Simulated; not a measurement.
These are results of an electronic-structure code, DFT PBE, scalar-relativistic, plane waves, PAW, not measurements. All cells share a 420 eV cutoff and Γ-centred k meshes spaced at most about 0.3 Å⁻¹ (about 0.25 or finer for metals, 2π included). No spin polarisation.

Each guess is relaxed in cell and atoms at zero pressure, on a coarse mesh first where it starts far from rest and then on a converged one. The steps can't lower the symmetry of the start, but it can rise. Energies are static (0 K, no zero-point motion).

Two unrelaxed guesses for HfWS4:

A.

```xyz
6
Lattice="5.6955 0.0000 0.0000 -2.8478 4.9325 0.0000 0.0000 0.0000 4.6539" Properties=species:S:1:pos:R:3 pbc="T T T"
Hf    2.8478    1.6441    0.0000
W     0.0000    0.0000    0.0000
S     0.0000    3.2883    0.0000
S     1.3936    4.0929    2.3269
S    -1.3936    4.0929    2.3269
S     0.0000    1.6791    2.3269
```

B.

```xyz
6
Lattice="0.0000 3.9500 3.9500 3.9500 0.0000 3.9500 3.9500 3.9500 0.0000" Properties=species:S:1:pos:R:3 pbc="T T T"
Hf    0.0000    0.0000    0.0000
W     5.9251    5.9251    5.9251
S     4.9291    2.9711    4.9291
S     4.9291    4.9291    2.9711
S     2.9711    2.9711    2.9711
S     2.9711    4.9291    4.9291
```

Task: Where do they end, and which end is lower?

Result: A ends lower, by 0.55 eV/atom. A: P-6m2 at 21.8 Å³/atom → P-6m2 at 18.8 Å³/atom; B: F-43m at 20.5 Å³/atom → F-43m at 15.9 Å³/atom. Counting S atoms around Hf and W (those within 1.25 times the shortest such distance or 1.15 times the sum of covalent radii, 1.27 where that leaves under three; the shortest distance is added where it exceeds 1.18 times the sum of covalent radii), the end of A has Hf 15 from 3.6 Å, W 6 and the end of B has Hf 12, W 12. End of A. Conventional cell: a = 6.344 Å, c = 3.228 Å. Around Hf lie 2 Hf at 3.23 Å, 15 S at 3.56–3.66 Å and 3 W at 3.66 Å; around W lie 6 S at 2.39 Å, 2 W at 3.23 Å, 3 Hf at 3.66 Å and 3 S at 3.66 Å; around S on a site of symmetry -6m2 lie 6 S at 2.49 Å, 2 S at 3.23 Å, 3 W at 3.66 Å and 3 Hf at 3.66 Å; 1 more site not described. End of B. Conventional cell: a = 7.255 Å. Around Hf lie 12 S at 3.01 Å and 4 W at 3.14 Å; around W lie 12 S at 3.01 Å and 4 Hf at 3.14 Å; S has 6 S at 2.56–2.57 Å, 3 W at 3.01 Å and 3 Hf at 3.01 Å.

Ends held by symmetry can be saddle points. Neither end is the lowest form computed: that has space group P-3m1 (No. 164) and lies 1.46 eV/atom below the better end. Even the lowest of the cells shown lies +0.48 eV/atom against the elements. Spin–orbit coupling, which can matter for Hf and W, is left out. Some types were kept out of the candidates beforehand, so the set may lack a known form.
